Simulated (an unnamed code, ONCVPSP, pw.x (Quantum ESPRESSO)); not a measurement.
# zirconium: does the ONCV potential hold in the solid?

ONCVPSP 4.0.1.1 (patched build) input, shortened (lines: element, Z, core and valence counts, functional; n l f; lmax; l rc ep ncon nbas qcut; lloc lpopt rc5 dvloc0; l nproj debl; icmod fcfact rcfact), PBEsol, scalar-relativistic:

```
  Zr 40.00    7    3  -116133      upf
    1    0    2.00
    2    0    2.00
    2    1    6.00
    3    0    2.00
    3    1    6.00
    3    2   10.00
    4    0    2.00
    4    1    6.00
    4    2    2.00
    5    0    2.00
    2
    0    3.05    0.00    5   10    2.40
    1    2.10    0.00    3    7    7.20
    2    2.80    0.00    4    8    6.40
    4    5    2.05    4.00
    0    1    2.80
    1    2    0.30
    2    1    1.20
    3    4.50    1.55
```

In the p channel the program set the typed energies aside and used -1.192, 0.250 Ha.

Crystal test: fcc Zr in pw.x 7.5, no spin, 13³ k-points, Fermi–Dirac smearing 0.01 Ry, cutoffs 50/200 Ry. The reference is all-electron LAPW (unnamed code) with the same functional, mesh and smearing; V0 and B0 come from Birch–Murnaghan fits to the pressures at five volumes. Errors are pseudo minus all-electron; Δ is the rms difference of the E(V) curves that follow from these fits, minima aligned, over ±6 % about the mean V0. Mesh and smearing are coarse, so the numbers serve the comparison and aren't converged zero-temperature values; the lattice is a test structure that the element need not adopt.

All-electron: a0 = 4.471 Å (V0 = 22.34 Å³/atom), B0 = 94.3 GPa.

Question: How far does the potential miss the all-electron equation of state?

Answer: mean pressure error (GPa): +1.61; a0 (Å): 4.495; a0 error (%): +0.54; B0 error (%): +0.4; Δ (meV/atom): 7.6. This is a poor potential for the solid.

| V (Å³/atom) | P all-electron (GPa) | P pseudo (GPa) |
| --- | --- | --- |
| 21.157 | 5.57 | 7.47 |
| 21.714 | 2.78 | 4.52 |
| 22.271 | 0.28 | 1.87 |
| 22.828 | -1.98 | -0.51 |
| 23.385 | -4.02 | -2.67 |

Question: At the middle volume, how do free energy and pressure move when the wave cutoff is lowered (ecutrho kept at four times it)?

Answer:

```csv
cutoff (Ry),shift of F (meV/atom),shift of P (GPa)
22,+130.4,-6.43
30,+5.7,-0.19
40,+0.5,-0.03
```

The run at the middle volume (84 k-points, 7 iterations) took about 18 s on one core of a shared host (Neoverse-N1, 64 threads, 124 GiB, load 38).
